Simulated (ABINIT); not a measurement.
# TiSe: single point with PBE

Crystal: TiSe.

```xyz
2
Lattice="3.2036 0.0000 0.0000 0.0000 3.2036 0.0000 0.0000 0.0000 3.2036" Properties=species:S:1:pos:R:3 pbc="T T T"
Ti   -0.0012    0.0119    0.0099
Se    1.6677    1.6718    1.5416
```

The cell was built by a generator and needn't be a form met in nature.

The cell isn't the ideal one: atoms moved at random, drawn with an rms of 0.05 Å.

```
Program             : ABINIT 10.8.3 (patched build)
Task                : single point
Functional          : PBE
Potentials or basis : JTH PAW PBE v2.0
Cutoff              : 408 eV
k mesh              : 8 × 8 × 8
Occupations         : fermi-dirac, width 0.05 eV
Spin                : no spin polarisation
```

```yaml
Pressure: 0.7 GPa
Largest_force: 0.248 eV/Å
Band_gap_on_the_k_mesh: none (metal or under the smearing width)
Valence_electrons_inside_the_program's_atomic_spheres: Ti 10.14; Se 4.05
```

Forces in eV/Å, atoms in the order of the input:
```
Ti   0.147  0.126 -0.155
Se  -0.147 -0.126  0.155
```

Stress tensor (GPa, compression positive):
```
 0.74  0.61 -0.73
 0.61  0.71 -0.63
-0.73 -0.63  0.75
```

Levels at points of the mesh, in eV from the Fermi level:
| k point | band 6 | band 7 | band 8 | band 9 | band 10 | band 11 | band 12 | band 13 |
| --- | --- | --- | --- | --- | --- | --- | --- | --- |
| (0.00, 0.00, 0.00) | -2.12 | -2.09 | -1.69 | -1.40 | -1.36 | 1.34 | 1.35 | 1.36 |
| (0.50, 0.00, 0.00) | -7.95 | -2.53 | -2.50 | -0.96 | 1.52 | 2.03 | 3.46 | 3.54 |
| (0.00, 0.50, 0.00) | -7.95 | -2.53 | -2.50 | -0.96 | 1.53 | 2.03 | 3.45 | 3.54 |
| (0.50, 0.50, 0.00) | -5.98 | -5.98 | -1.86 | -0.33 | 0.27 | 0.48 | 1.06 | 2.20 |
| (0.00, 0.00, 0.50) | -7.95 | -2.53 | -2.50 | -0.96 | 1.52 | 2.04 | 3.47 | 3.54 |
| (0.50, 0.00, 0.50) | -5.98 | -5.98 | -1.86 | -0.35 | 0.27 | 0.52 | 1.03 | 2.20 |
| (0.00, 0.50, 0.50) | -5.98 | -5.98 | -1.86 | -0.34 | 0.27 | 0.49 | 1.05 | 2.20 |
| (0.50, 0.50, 0.50) | -6.24 | -6.24 | -6.22 | 2.26 | 2.26 | 2.30 | 2.37 | 2.38 |

It took 60 s on 1 thread of Arm Neoverse V1, on a shared host, peak memory 0.16 GiB.
